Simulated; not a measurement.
# Kick test of a cell of MgZn₂O₃

The structure comes from a proposed guess, relaxed at this level; another structure or a mixture of phases may lie lower.

These are results of DFT PBE, scalar-relativistic, plane waves, PAW, not measurements. Settings: cutoff 420 eV, Γ-centred mesh 6×6×6 on the computed 12-atom cell, Gaussian smearing of 0.02 eV; no spin polarisation.

The cell below (12 atoms, space group Cmc2_1 (No. 36)) is relaxed within its symmetry.

```yaml
crystal:
  lattice:
    - [4.92358, -2.84268, 0.00000]
    - [4.92358, 2.84268, 0.00000]
    - [0.00000, 0.00000, 5.26207]
  atoms:
    - { symbol: Mg, position: [0.33145, 0.66855, 0.50112] }
    - { symbol: Mg, position: [0.66855, 0.33145, 0.00112] }
    - { symbol: Zn, position: [0.00131, 0.66540, 0.99847] }
    - { symbol: Zn, position: [0.66540, 0.00131, 0.49847] }
    - { symbol: Zn, position: [0.99869, 0.33460, 0.49847] }
    - { symbol: Zn, position: [0.33460, 0.99869, 0.99847] }
    - { symbol: O, position: [0.00078, 0.66782, 0.38096] }
    - { symbol: O, position: [0.66782, 0.00078, 0.88096] }
    - { symbol: O, position: [0.99922, 0.33218, 0.88096] }
    - { symbol: O, position: [0.33218, 0.99922, 0.38096] }
    - { symbol: O, position: [0.33720, 0.66280, 0.88003] }
    - { symbol: O, position: [0.66280, 0.33720, 0.38003] }
```

For the test it was strained at random (σ = 1.5 % a component), the atoms were moved at random (σ = 0.15 Å), and all was relaxed again on a coarse 4×3×3 mesh (in the run’s order of axes) with 0.10 eV smearing, with no symmetry imposed.

Question: Is the structure stable against such a distortion?

Answer: It returns, within 1 meV/atom of the unmoved cell on that mesh and with the same symmetry when read at 0.1 Å. So it is stable against the distortions that fit this cell and that this random move excites. Modes that don't fit the cell aren't tested.

Wall time of the runs with 12 atoms in the input, where recorded: PBE single point, 16 s; PBE cell relaxation (2 runs), 3.6 to 4.8 min each. They ran on one thread of Intel Xeon Platinum 8259CL (Skylake/Cascade Lake). Launch command: `dft run input.yaml --threads 1 --pin off --max-ram 2560MiB --backend cpu --events-out ev --progress --plain --runs-dir out`. This isn't a like-for-like benchmark. The hosts were shared with other jobs. The program was a development build.
